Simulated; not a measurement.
# Bi2O3: the cost of one run

Computed with an electronic-structure code (DFT PBE, scalar-relativistic, plane waves, PAW, unless a step's input says otherwise).

2 further runs of the same task are left out: 2 set aside as unsound or not needed.

## 1. The system as given

Symmetry: P-3m1, No. 164, trigonal system. The conventional cell has a = 3.886 Å, b = 3.886 Å, c = 6.040 Å, α = 90.00°, β = 90.00°, γ = 120.00°. Bi (site symmetry 3m) has 7 O at 2.33 to 2.69 Å as nearest neighbours. O (site symmetry 3m) is surrounded by 4 Bi at 2.33 to 2.37 Å. O (site symmetry -3m) is surrounded by 6 Bi at 2.69 Å.

Coordinates:

```
CELL_PARAMETERS angstrom
3.88648 0.00000 0.00000
-1.94324 3.36579 0.00000
0.00000 0.00000 6.03995
ATOMIC_POSITIONS crystal
Bi 0.66667 0.33333 0.75522
Bi 0.33333 0.66667 0.24478
O 0.66667 0.33333 0.36867
O 0.33333 0.66667 0.63133
O 0.00000 0.00000 0.00000
```

It goes back to an entry of the Materials Project, which need not be the stable form.

It is the result of an earlier relaxation at this level (volume 15.80 Å³/atom; gap on the mesh: 1.24 eV).

## 2. The scan

The energy is mapped over volume and the cell's shape.

First coordinate, volume per atom: 5 values from 14.54 to 17.07 Å³. Second coordinate, c/a of the conventional cell: 5 values from 1.434 to 1.684.

Relaxed at each point: the atoms inside the fixed cell. Energies count from the relaxed crystal. Points are written as (first, second).

## 3. Grid point (14.54 Å³, 1.618)

File input.yaml:

```yaml
crystal:
  lattice:
    - [3.7297697062, 0.0, 0.0]
    - [-1.8648848531, 3.2300753159, 0.0]
    - [0.0, 0.0, 6.0336484538]
  atoms:
    - { symbol: Bi, position: [0.6666666667, 0.3333333333, 0.7552216642] }
    - { symbol: Bi, position: [0.3333333333, 0.6666666667, 0.2447783358] }
    - { symbol: O, position: [0.6666666667, 0.3333333333, 0.3686653869] }
    - { symbol: O, position: [0.3333333333, 0.6666666667, 0.6313346131] }
    - { symbol: O, position: [0.0, 0.0, 0.0] }
basis:
  ecutwfc: 520.0
kpoints:
  mp_grid: { grid: [9, 9, 6] }
hamiltonian:
  xc: pbe
scf:
  occupations: { method: gaussian, width: 0.05 }
output:
  forces: true
  stress: true
  eigenvalues: true
relax:
  adjacent_minimum: "off"
  f_tol: 0.01
  max_steps: 30
```

Launch:

```sh
> dft run input.yaml --threads 1 --pin off --max-ram 2048MiB --backend cpu --events-out ev --progress --plain --runs-dir out
```

**Question.** How long does this run take on 1 thread of Arm Neoverse V2, shared host, and how much memory does it need?

About 40 s, with a peak of 0.43 GiB.
